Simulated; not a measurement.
An input:

```yaml
crystal:
  lattice:
    - [14.0, 0.0, 0.0]
    - [0.0, 14.4, 0.0]
    - [0.0, 0.0, 14.8]
  atoms:
    - { symbol: Zr, position: [0.5, 0.5, 0.5], spin: 4.0 }
  symmetry: { detect: false, time_reversal: true }
hamiltonian:
  xc: blyp
  pseudopotentials:
    kind: paw
    paw:
      Zr: "pseudopotentials/Zr.paw"
basis:
  ecutwfc: 420
  fft_grid_basis: typed
kpoints:
  mp_grid: { grid: [1, 1, 1], shift: [0, 0, 0] }
magnetization:
  spin_polarized: true
scf:
  occupations: { method: fermi_dirac, width: 0.01 }
```

and its output:

```
Warning: where an SCF of this run starts from atoms to list the orders of its open shells, Zr (site 0, from 0) starts with 2.00 μB on its 4d shell, in the place of the 4.00 μB that the deck gives it: its open shells can hold no more by Hund's first rule. To start from spheres of the given moment, type scf.initial_density.shell_occupations: []
Engine: dft, aarch64-unknown-linux-gnu
Pseudopotentials: kind: paw
Pseudopotential: Zr, paw, valence charge 12, recommended cutoff 420 eV (normal) 
Functional definition: BLYP
  parameter beta = 0.0042
  parameter a = 0.04918
  parameter b = 0.132
  parameter c = 0.2533
  parameter d = 0.349
  exchange = b88_x(beta = beta)
  correlation = lyp_c(a = a, b = b, c = c, d = d)
Crystal: 1 atoms, lattice volume = 2983.680 Å³
Basis set: ecut = 420 eV, 58327 PW (Γ), exchange–correlation on 192×200×200 points (8 copies of the dense FFT grid, shifted against one another)
Bands: 12, of which v1, the nominal top of the filled ones, is band 6 counted from 1 (5 counted from 0)
Symmetry: 1 space group operations
k-points: 1
Non-local potential: Zr, projectors of the file, l = 0: 3, l = 1: 2, l = 2: 2, l = 3: 2
PAW form: soft (Blöchl's): semilocal exchange-correlation on the pseudo side does not see the compensation charge
PAW frozen core: Zr, regenerated for the run's functional, and the local potential with it (the file was generated under x = pbe(κ = 0.804, μ = 0.2195149727645171), c = pbe(β = 0.06672455060314922))
PAW one-centre angular grid: Zr, 590 points (default); XC on 64 Gauss nodes
Initial density: superposition of atomic densities (neutral atoms: chi_scale 0, normalization atom)
Starting moments: Σ|m| = 4 μB on 1 of 1 site
Initial wavefunctions: pseudopotential atomic-orbital guess
Functional: x = b88, c = lyp
iter 1 solved again at ethr=1.20e-3 eV; its pass at ethr=3.10e-3 eV (dr2=1.44e-1 eV) is discarded
SCF iter   1: F=—  HF=-4191.025347 eV  |F-HF|=—  |Δ(HF+E_count)|=         —  Δρ=3.61e-3 (↑3.61e-3 ↓2.37e-4)  dr2=1.38e-1  dr2_m=8.97e-2  M=2.000 μB ∫|m|=2.009 μB  β_m=0.30  ethr=1.20e-3  ⟨swp⟩=1.0  Hψ=169  notcnv=0
Mixer restart at iter 1: flushing history
spin=Collinear: Resta preconditioning applied to the charge; magnetization (m = ρ↑ − ρ↓) channel mixes plain (no charge-response kernel on spin).
SCF iter   2: F=—  HF=-4191.092520 eV  |F-HF|=—  |Δ(HF+E_count)|=   6.72e-2  Δρ=3.47e-3 (↑3.47e-3 ↓1.61e-4)  dr2=1.28e-1  dr2_m=8.38e-2  M=2.000 μB ∫|m|=2.011 μB  β_m=0.65  ethr=1.15e-3  ⟨swp⟩=1.0  Hψ=24  notcnv=0
SCF iter   3: F=—  HF=-4191.394887 eV  |F-HF|=—  |Δ(HF+E_count)|=         —  Δρ=3.08e-3 (↑3.08e-3 ↓1.09e-4)  dr2=9.98e-2  dr2_m=6.72e-2  M=2.000 μB ∫|m|=2.017 μB  β_m=1.00  ethr=1.07e-3  ⟨swp⟩=2.0  Hψ=37  notcnv=0  κ⁻¹=1.0e0(r=1)
SCF iter   4: F=—  HF=-4191.307582 eV  |F-HF|=—  |Δ(HF+E_count)|=   8.73e-2  Δρ=2.09e-3 (↑2.09e-3 ↓1.08e-4)  dr2=5.93e-2  dr2_m=3.06e-2  M=2.000 μB ∫|m|=2.020 μB  β_m=0.65  ethr=4.17e-4  ⟨swp⟩=3.0  Hψ=44  notcnv=0
SCF iter   5: F=—  HF=-4191.344848 eV  |F-HF|=—  |Δ(HF+E_count)|=   3.73e-2  Δρ=1.03e-3 (↑1.03e-3 ↓1.38e-4)  dr2=1.27e-2  dr2_m=7.93e-3  M=2.000 μB ∫|m|=2.022 μB  β_m=0.82  ethr=4.17e-4  ⟨swp⟩=3.0  Hψ=74  notcnv=0  defer=2
SCF iter   6: F=—  HF=-4191.353406 eV  |F-HF|=—  |Δ(HF+E_count)|=   8.56e-3  Δρ=5.95e-4 (↑5.95e-4 ↓4.60e-5)  dr2=4.97e-3  dr2_m=2.54e-3  M=2.000 μB ∫|m|=2.024 μB  β_m=0.91  ethr=1.06e-4  ⟨swp⟩=2.5  Hψ=44  notcnv=0  defer=2
SCF iter   7: F=—  HF=-4191.358025 eV  |F-HF|=—  |Δ(HF+E_count)|=   4.62e-3  Δρ=1.16e-4 (↑1.16e-4 ↓2.14e-5)  dr2=1.43e-4  dr2_m=1.11e-4  M=2.000 μB ∫|m|=2.027 μB  β_m=0.96  ethr=4.14e-5  ⟨swp⟩=4.5  Hψ=69  notcnv=0  defer=2
SCF iter   8: F=—  HF=-4191.358254 eV  |F-HF|=—  |Δ(HF+E_count)|=   2.30e-4  Δρ=7.16e-5 (↑7.16e-5 ↓4.95e-6)  dr2=5.87e-5  dr2_m=3.49e-5  M=2.000 μB ∫|m|=2.028 μB  β_m=0.93  ethr=1.19e-6  ⟨swp⟩=2.0  Hψ=44  notcnv=0  defer=2
SCF iter   9: F=—  HF=-4191.358300 eV  |F-HF|=—  |Δ(HF+E_count)|=   4.58e-5  Δρ=2.91e-5 (↑2.91e-5 ↓2.56e-6)  dr2=9.42e-6  dr2_m=5.66e-6  M=2.000 μB ∫|m|=2.028 μB  β_m=0.93  ethr=4.90e-7  ⟨swp⟩=4.0  Hψ=45  notcnv=0  defer=2
SCF iter  10: F=—  HF=-4191.358310 eV  |F-HF|=—  |Δ(HF+E_count)|=   9.68e-6  Δρ=7.46e-6 (↑7.46e-6 ↓3.81e-6)  dr2=4.96e-7  dr2_m=6.56e-7  M=2.000 μB ∫|m|=2.028 μB  β_m=0.97  ethr=7.85e-8  ⟨swp⟩=2.5  Hψ=37  notcnv=0  defer=2
SCF iter  11: F=—  HF=-4191.358316 eV  |F-HF|=—  |Δ(HF+E_count)|=   6.41e-6  Δρ=1.03e-5 (↑1.03e-5 ↓3.21e-6)  dr2=1.23e-6  dr2_m=9.59e-7  M=2.000 μB ∫|m|=2.028 μB  β_m=0.97  ethr=4.14e-9  ⟨swp⟩=2.0  Hψ=36  notcnv=0  defer=2
SCF iter  12: F=—  HF=-4191.358340 eV  |F-HF|=—  |Δ(HF+E_count)|=   2.37e-5  Δρ=6.55e-6 (↑6.55e-6 ↓3.47e-6)  dr2=2.62e-6  dr2_m=4.53e-7  M=2.000 μB ∫|m|=2.026 μB  β_m=0.80  ethr=4.14e-9  ⟨swp⟩=3.0  Hψ=46  notcnv=0  defer=2
SCF iter  13: F=-4191.358362 eV  HF=-4191.358362 eV  |F-HF|=2.70e-7  |Δ(HF+E_count)|=   2.23e-5  Δρ=4.62e-6 (↑4.62e-6 ↓2.94e-6)  dr2=1.15e-6  dr2_m=2.69e-7  M=2.000 μB ∫|m|=2.025 μB  β_m=0.27  ethr=4.14e-9  ⟨swp⟩=3.0  Hψ=51  notcnv=0  defer=2
SCF iter  14: F=-4191.358375 eV  HF=-4191.358374 eV  |F-HF|=8.12e-7  |Δ(HF+E_count)|=   1.15e-5  Δρ=3.20e-6 (↑3.20e-6 ↓2.15e-6)  dr2=2.58e-7  dr2_m=9.70e-8  M=2.000 μB ∫|m|=2.024 μB  β_m=0.88  ethr=4.14e-9  ⟨swp⟩=3.0  Hψ=46  notcnv=0  defer=2
SCF iter  15: F=-4191.358375 eV  HF=-4191.358375 eV  |F-HF|=2.23e-7  |Δ(HF+E_count)|=   9.97e-7  Δρ=2.34e-6 (↑2.34e-6 ↓1.33e-6)  dr2=1.64e-7  dr2_m=6.53e-8  M=2.000 μB ∫|m|=2.024 μB  β_m=0.41  ethr=2.15e-9  ⟨swp⟩=2.0  Hψ=35  notcnv=0  defer=2
SCF iter  16: F=-4191.358379 eV  HF=-4191.358379 eV  |F-HF|=3.01e-8  |Δ(HF+E_count)|=   4.03e-6  Δρ=1.06e-6 (↑1.06e-6 ↓5.44e-7)  dr2=1.90e-8  dr2_m=1.36e-8  M=2.000 μB ∫|m|=2.024 μB  β_m=0.72  ethr=1.36e-9  ⟨swp⟩=3.0  Hψ=46  notcnv=0  defer=2
SCF iter  17: F=-4191.358379 eV  HF=-4191.358379 eV  |F-HF|=1.27e-8  |Δ(HF+E_count)|=   2.88e-7  Δρ=9.48e-7 (↑7.19e-7 ↓9.48e-7)  dr2=6.50e-8  dr2_m=9.22e-9  M=2.000 μB ∫|m|=2.024 μB  β_m=0.86  ethr=1.59e-10  ⟨swp⟩=1.0  Hψ=81  notcnv=0
SCF iter  18: F=-4191.358379 eV  HF=-4191.358379 eV  |F-HF|=1.39e-9  |Δ(HF+E_count)|=   1.47e-7  Δρ=4.65e-7 (↑4.31e-7 ↓4.65e-7)  dr2=1.32e-8  dr2_m=3.11e-9  M=2.000 μB ∫|m|=2.024 μB  β_m=0.93  ethr=1.59e-10  ⟨swp⟩=3.0  Hψ=54  notcnv=0
iter 19 did not close the SCF: its close was put off for the exchange–correlation potential of the local minority spin (scf_convergence_deferred on its scf_iter line)
SCF iter  19: F=-4191.358379 eV  HF=-4191.358379 eV  |F-HF|=2.02e-9  |Δ(HF+E_count)|=   1.35e-7  Δρ=2.70e-7 (↑2.70e-7 ↓1.48e-7)  dr2=1.04e-9  dr2_m=9.51e-10  M=2.000 μB ∫|m|=2.024 μB  β_m=0.97  ethr=1.10e-10  ⟨swp⟩=3.0  Hψ=56  notcnv=0
SCF iter  20: F=-4191.358379 eV  HF=-4191.358379 eV  |F-HF|=1.81e-9  |Δ(HF+E_count)|=   5.38e-9  Δρ=2.56e-7 (↑2.56e-7 ↓1.29e-7)  dr2=8.26e-10  dr2_m=8.21e-10  M=2.000 μB ∫|m|=2.024 μB  ethr=8.69e-12  ⟨swp⟩=1.0  Hψ=68  notcnv=0
SCF 1 converged in 20 iterations: F = -4191.358379 eV  dr2 = 8.26e-10
iteration 20: the least curvature of the free energy that was read at this close is 0.002 (0.095 in the run's own bands): near zero (its residual is 0.005), and the free energy falls along no way that was tried (none was if the reading's last walks met no value under 0.05)
at 1 of the mixer's solves, the last at iteration 12, it left a direction of its history that read negative out of its fit and stepped the other way along it
SCF converged after 20 iterations
Magnetization: 2.0000 μB (7.0000 up, 5.0000 down)
Absolute magnetization: 2.0253 μB (∫|ρ↑−ρ↓|, with the PAW one-centre terms)
Spin contamination: 0.0036 ħ² per cell (⟨S²⟩ above its minimum at these occupations)
Per-site moments (μB) at R_I (Å): [(2.0000981556190527, 5.775)]
Free energy (F): -4191.358379 eV
Harris-Foulkes:  -4191.358379 eV  (|F-HF|=1.81e-9)
Internal energy: -4191.358379 eV  (E = F + TS)
E sigma→0 (E₀):  -4191.358379 eV
Fermi energy:    -3.530690 eV
--- Per-component energies (eV) ---
  E_band       = -314.658919
  E_kinetic    = 323.704958
  E_local      = -2081.446550  (includes V_loc(G=0)·N_el)
  E_nonlocal   = 84.801555
  E_hartree    = 809.535572
  E_xc         = -153.436270
  E_vxc        = -179.343798  (∫ρ·V_xc dr)
  E_paw        = -2970.425895  (= ΣΔE_a)
  E_vpaw       = -81.446105  (= ΣTr[D̂ρ^β])
  E_aug_tail   = 0.000027  (compensation charges beyond the density's cutoff)
  E_ewald      = -204.172675
  E_core_change = 0.080898  (= ΣΔE_core)
  E_smearing   = -0.000000  (= −TS)
  E_closure    = 0.000000  (closes the sum)
  Σ components = -4191.358379   (vs F -4191.358379, Δ=0.00e0)
--- Band table (eV) ---
  k-point 0 ↑: bands = ["-54.3032", "-32.2968", "-32.2967", "-32.2965", "-4.2637", "-3.9457", "-3.9457", "-3.2465", "-3.2464", "-3.2463", "-1.2248", "-1.2236"]
  k-point 0 ↓: bands = ["-53.4625", "-31.3486", "-31.3481", "-31.3475", "-3.8040", "-2.8130", "-2.8125", "-2.8120", "-2.3332", "-2.3331", "-1.0153", "-1.0136"]
```

Command:

```sh
dft run input.yaml --threads 4 --pin off --max-ram 8192MiB --backend cpu --events-out ev --progress --plain --runs-dir out
```

On 4 threads of Arm Neoverse N1 (shared host) this took about 130 s of wall time and 490 s of CPU time, with 1.7 GiB at the peak.
